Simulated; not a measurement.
# TiMo: the cost of one run

Method: DFT PBE, scalar-relativistic, plane waves, PAW.

1 further run of the same task is left out (set aside as unsound or not needed).

## Step 1: Starting point

Symmetry: Pm-3m, No. 221, cubic system. The conventional cell has a = 3.165 Å, b = 3.165 Å, c = 3.165 Å, α = 90.00°, β = 90.00°, γ = 90.00°. Ti (site symmetry m-3m) has 8 Mo at 2.74 Å as nearest neighbours. Mo (site symmetry m-3m) has 8 Ti at 2.74 Å as nearest neighbours.

Coordinates:

```xyz
2
Lattice="3.1649 0.0000 0.0000 0.0000 3.1649 0.0000 0.0000 0.0000 3.1649" Properties=species:S:1:pos:R:3 pbc="T T T"
Ti    1.5825    1.5825    1.5825
Mo    0.0000    0.0000    0.0000
```

It is the end of an earlier relaxation with the same method, from a database cell with other species swapped in; it needn't be the stable form of this composition. At a tolerance of 0.05 Å it has space group Pm-3m (No. 221); it has 15.85 Å³/atom, an uncorrected energy of -0.03 eV/atom over the elements.

## Step 2: Electronic structure at the relaxed geometry

Contents of input.yaml:

```yaml
crystal:
  lattice:
    - [3.1649089265, 0.0, 0.0]
    - [0.0, 3.1649089265, 0.0]
    - [0.0, 0.0, 3.1649089265]
  atoms:
    - { symbol: Ti, position: [0.5, 0.5, 0.5] }
    - { symbol: Mo, position: [0.0, 0.0, 0.0] }
basis:
  ecutwfc: 420
kpoints:
  mp_grid: { grid: [18, 18, 18] }
  band_path:
    path:
      - [[0.0, 0.0, 0.0], [0.0, 0.5, 0.0], [0.5, 0.5, 0.0], [0.0, 0.0, 0.0], [0.5, 0.5, 0.5], [0.0, 0.5, 0.0]]
      - [[0.5, 0.5, 0.5], [0.5, 0.5, 0.0]]
    npoints: 14
hamiltonian:
  xc: pbe
scf:
  occupations: { method: gaussian, width: 0.1 }
  n_extra_bands: 6
output:
  forces: true
  stress: true
  eigenvalues: true
  populations: true
  dos: { projected: true, de: 0.02, nscf_kmesh: { grid: [22, 22, 22] } }
  bader: true
  write_density: true
  write_potential: true
  elf: true
  volumetric_format: npy
```

On the command line:

```console
dft run input.yaml --threads 1 --pin off --max-ram 2048MiB --backend cpu --events-out ev --progress --plain --runs-dir out
```

**Question.** How long does this run take on 1 thread of Arm Neoverse V1, shared host, and how much memory does it need?

About 29 s, with a peak of 0.41 GiB.
